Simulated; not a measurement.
All numbers below come from DFT PBE, scalar-relativistic, plane waves, PAW. Plane waves to 420 eV, an 8×8×4 mesh through Γ for the 6-atom cell and 0.10 eV Gaussian smearing; no spin polarisation.

Formation energies are uncorrected and refer to the elements' standard structures at the same level.

**Question.** Give a relaxed trial structure of an orthorhombic metal with formula TePt₂, with a formation energy near −0.14 eV/atom and a density near 11.6 g/cm³, in a cell of 6 atoms.

**Answer.** TePt₂, space group Pmma (No. 51). Te has 4 Pt at 2.60–2.67 Å; around Pt on its first site lie 2 Te at 2.67 Å and 8 Pt at 2.82–2.92 Å; around Pt on its second site lie 2 Te at 2.60 Å and 8 Pt at 2.83–3.00 Å.

Space group Pmma (No. 51). a = 3.984 Å, b = 4.020 Å, c = 9.241 Å, α = 90.00°, β = 90.00°, γ = 90.00°
| atom | site | symmetry | x | y | z |
| --- | --- | --- | --- | --- | --- |
| Te | 2e | mm2 | 0.2500 | 0.0000 | 0.6992 |
| Pt | 2e | mm2 | 0.7500 | 0.0000 | 0.8923 |
| Pt | 2f | mm2 | 0.2500 | 0.5000 | 0.8784 |

| Property | Result |
| --- | --- |
| Volume per atom | 24.7 Å³ |
| Density | 11.6 g/cm³ |
| Energy over the elements | −0.14 eV/atom |
| Gap on the 8×8×4 mesh of the 6-atom cell | 0 eV (a metal) |

The cell was found from a proposed guess, not taken from experiment. The answer needn't be unique; the calculation gave this one.

No dispersion correction is applied, so the spacing and binding between layers, chains or molecules are poorly described. Spin–orbit coupling, which can matter for Pt and Te, is left out. The reference form of Te is held partly by dispersion forces, which this level lacks. A later test with randomly moved atoms came back to the same energy, though modes that don't fit the test's cell weren't probed.

Run times: of two of the runs behind this (PBE cell relaxation; inputs of 6 atoms), the shorter took 75 s of wall time and the longer 3.6 min, on one thread of Intel Xeon at 2.7 GHz. Launch command: `dft run input.yaml --threads 1 --pin off --max-ram 2560MiB --backend cpu --events-out ev --progress --plain --runs-dir out`. The hosts were shared with other jobs. The program was a development build.
